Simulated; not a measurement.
input.yaml

```yaml
crystal:
  lattice:
    - [2.399568643, 0.0, 0.0]
    - [-1.1997843215, 2.078087403, 0.0]
    - [0.0, 0.0, 3.8656883379]
  atoms:
    - { symbol: Co, position: [0.3333333333, 0.6666666667, 0.25] }
    - { symbol: Co, position: [0.6666666667, 0.3333333333, 0.75] }
hamiltonian:
  xc: lda
  pseudopotentials:
    kind: paw
    paw:
      Co: "pseudopotentials/Co.paw"
basis:
  ecutwfc: 420
  fft_grid_basis: typed
kpoints:
  mp_grid: { grid: [15, 15, 8], shift: [0, 0, 0] }
magnetization:
  spin_polarized: false
scf:
  occupations: { method: methfessel_paxton, width: 0.01 }
  lower_state_search: "off"
output:
  stress: true
```

and its output:

```
Warning: the record states the generating functional pbe (its physics header spells it `PBE`), which answers neither for hamiltonian.xc's functional nor for the lda family's — results may be inconsistent (PPs are generated against a specific XC)
Engine: dft, aarch64-unknown-linux-gnu
Pseudopotentials: kind: paw
Pseudopotential: Co, paw, valence charge 17, recommended cutoff 420 eV (normal) 
Functional definition: SPW92
  exchange = slater_x
  correlation = pw_c
Crystal: 2 atoms, lattice volume = 19.276 Å³
Basis set: ecut = 420 eV, 379 PW (Γ)
Bands: 21, of which v1, the nominal top of the filled ones, is band 17 counted from 1 (16 counted from 0)
Symmetry: 24 space group operations
Space group: P63/mmc (ITA 194), of the structure as read, at distance tolerance 2.7e-5 Å
k-points: 135 of 1800
Non-local potential: Co, projectors of the file, l = 0: 3, l = 1: 2, l = 2: 3, l = 3: 1
PAW form: soft (Blöchl's): semilocal exchange-correlation on the pseudo side does not see the compensation charge
PAW frozen core: Co, regenerated for the run's functional, and the local potential with it (the file was generated under x = pbe(κ = 0.804, μ = 0.2195149727645171), c = pbe(β = 0.06672455060314922))
PAW one-centre angular grid: Co, 590 points (default); XC on 64 Gauss nodes
Initial density: superposition of atomic densities (neutral atoms: chi_scale 0, normalization atom), corrected by the library's trained network
Initial wavefunctions: pseudopotential atomic-orbital guess
Functional: x = slater, c = lda
SCF iter   1: F=—  HF=-10125.327736 eV  |F-HF|=—  |Δ(HF+E_count)|=         —  Δρ=2.60e-2  dr2=5.54e-2  ethr=1.77e-3  ⟨swp⟩=4.9  Hψ=11146  notcnv=0
SCF iter   2: F=—  HF=-10125.317679 eV  |F-HF|=—  |Δ(HF+E_count)|=   1.01e-2  S|Δr|=    0.00e0  Δρ=9.28e-3  dr2=6.82e-3  ethr=1.63e-4  ⟨swp⟩=3.1  Hψ=5584  notcnv=0  defer=47
SCF iter   3: F=—  HF=-10125.316506 eV  |F-HF|=—  |Δ(HF+E_count)|=   1.17e-3  S|Δr|=    0.00e0  Δρ=1.20e-3  dr2=9.47e-5  ethr=2.01e-5  ⟨swp⟩=2.1  Hψ=4351  notcnv=0  defer=47
SCF iter   4: F=—  HF=-10125.316489 eV  |F-HF|=—  |Δ(HF+E_count)|=   1.76e-5  S|Δr|=    0.00e0  Δρ=1.92e-4  dr2=1.74e-6  ethr=2.79e-7  ⟨swp⟩=2.0  Hψ=5322  notcnv=0  defer=47
SCF iter   5: F=-10125.316489 eV  HF=-10125.316490 eV  |F-HF|=9.54e-8  |Δ(HF+E_count)|=   6.71e-7  S|Δr|=    0.00e0  Δρ=4.43e-5  dr2=9.85e-8  ethr=2.94e-10  ⟨swp⟩=5.1  Hψ=11956  notcnv=0
SCF 1 converged in 5 iterations: F = -10125.316489 eV  dr2 = 9.85e-8
SCF converged after 5 iterations
Stability not checked: this state was not tested for a lower state beside it, because cold or Methfessel-Paxton smearing, or corrected tetrahedra, fill the levels in a way that the test cannot read (fill_not_monotonic; see scf.lower_state_search)
Free energy (F): -10125.316489 eV
Harris-Foulkes:  -10125.316490 eV  (|F-HF|=9.54e-8)
Internal energy: -10125.316483 eV  (E = F + TS)
E sigma→0 (E₀):  -10125.316488 eV
Entropy (-TS):   -0.000006 eV (-0.003 meV/atom)
Fermi energy:    21.119779 eV
--- Per-component energies (eV) ---
  E_band       = -406.933442
  E_kinetic    = 916.097784
  E_local      = -5328.444300  (includes V_loc(G=0)·N_el)
  E_nonlocal   = 915.669397
  E_hartree    = 2239.887265
  E_xc         = -318.292388
  E_vxc        = -413.249134  (∫ρ·V_xc dr)
  E_paw        = -2903.516806  (= ΣΔE_a)
  E_vpaw       = -976.800517  (= ΣTr[D̂ρ^β])
  E_aug_tail   = 0.000062  (compensation charges beyond the density's cutoff)
  E_ewald      = -5647.553998
  E_core_change = 0.836501  (= ΣΔE_core)
  E_smearing   = -0.000006  (= −TS)
  E_closure    = -0.000000  (closes the sum)
  Σ components = -10125.316489   (vs F -10125.316489, Δ=0.00e0)
--- Stress (GPa, compression-positive) ---
       -1.048667       0.000000      -0.000000
        0.000000      -1.048667      -0.000000
       -0.000000      -0.000000      -1.052612
  P = ⅓ Tr σ = -1.0500 GPa (-10.500 kbar)
```

Launched by

```sh
dft run input.yaml --threads 2 --pin off --max-ram 5120MiB --backend cpu --events-out ev --progress --plain --runs-dir out
```

On 2 threads of Arm Neoverse N1 (shared host) this took about 2.5 s of wall time and 4.4 s of CPU time, with 0.32 GiB at the peak.
